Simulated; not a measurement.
All numbers below come from an electronic-structure code, DFT PBE, scalar-relativistic, plane waves, PAW. All cells share a 420 eV cutoff and Γ-centred k meshes spaced at most about 0.3 Å⁻¹ (2π included). No spin polarisation.

Temperature and zero-point effects are left out.

Compare these two cells of MgSe, each relaxed at this level.

A.

```cif
data_structure
_symmetry_space_group_name_H-M 'P6_3/mmc'
_symmetry_Int_Tables_number 194
_cell_length_a 4.5375
_cell_length_b 4.5375
_cell_length_c 5.6389
_cell_angle_alpha 90.000
_cell_angle_beta 90.000
_cell_angle_gamma 120.000
_cell_volume 100.54
loop_
_atom_site_label
_atom_site_type_symbol
_atom_site_symmetry_multiplicity
_atom_site_Wyckoff_symbol
_atom_site_fract_x
_atom_site_fract_y
_atom_site_fract_z
_atom_site_occupancy
Mg1 Mg 2 d 0.33333 0.66667 0.75000 1
Se1 Se 2 c 0.33333 0.66667 0.25000 1
```

B.

```cif
data_structure
_symmetry_space_group_name_H-M 'P6_3mc'
_symmetry_Int_Tables_number 186
_cell_length_a 4.2575
_cell_length_b 4.2575
_cell_length_c 6.8629
_cell_angle_alpha 90.000
_cell_angle_beta 90.000
_cell_angle_gamma 120.000
_cell_volume 107.73
loop_
_atom_site_label
_atom_site_type_symbol
_atom_site_symmetry_multiplicity
_atom_site_Wyckoff_symbol
_atom_site_fract_x
_atom_site_fract_y
_atom_site_fract_z
_atom_site_occupancy
Mg1 Mg 2 b 0.66667 0.33333 0.49800 1
Se1 Se 2 b 0.66667 0.33333 0.87701 1
```

Question: Which is lower in energy, and by how much?

Answer: B is lower, by 43 meV/atom. A has space group P6_3/mmc (No. 194), 25.1 Å³/atom and a gap of 1.96 eV on its mesh; B has the wurtzite type, space group P6_3mc (No. 186), 26.9 Å³/atom and a gap of 2.55 eV. Counting Se atoms around Mg (those within 1.25 times the shortest such distance or 1.15 times the sum of covalent radii), A has Mg 5 and B has Mg 4. The lower one is the more open, so pressure narrows the difference. Origin: A, invented; B, reached from a Materials Project cell, among other starts. Checks on B: no imaginary mode on a 2×2×1 q mesh.

Kohn–Sham gaps at this level usually fall short of measured ones. Cells relaxed within their symmetry can be saddle points.

Wurtzite MgSe lies 43 meV/atom below the planar hexagonal form, even though Mg has fewer Se neighbours there. In A, Mg and Se share flat layers, and the fifth neighbour comes at the price of longer axial contacts. The extra electrostatic attraction probably doesn't make up for the weaker individual bonds and the closer packing of large Se anions, whereas tetrahedral coordination suits the partly covalent Mg-Se bond. The smaller gap of A may reflect a broader Se 4p valence band in the denser lattice, though the gaps alone can't separate that from a shift of the conduction band.

The structures are closely related: buckling the flat layers of A removes its inversion centre and leads to wurtzite. A may therefore be the nonpolar midpoint between opposite polar orientations of B rather than a competing polymorph. The ordering doesn't make wurtzite the ground state, since rocksalt, the well-known bulk form of MgSe, is absent from the comparison and would also be the natural rival under pressure.
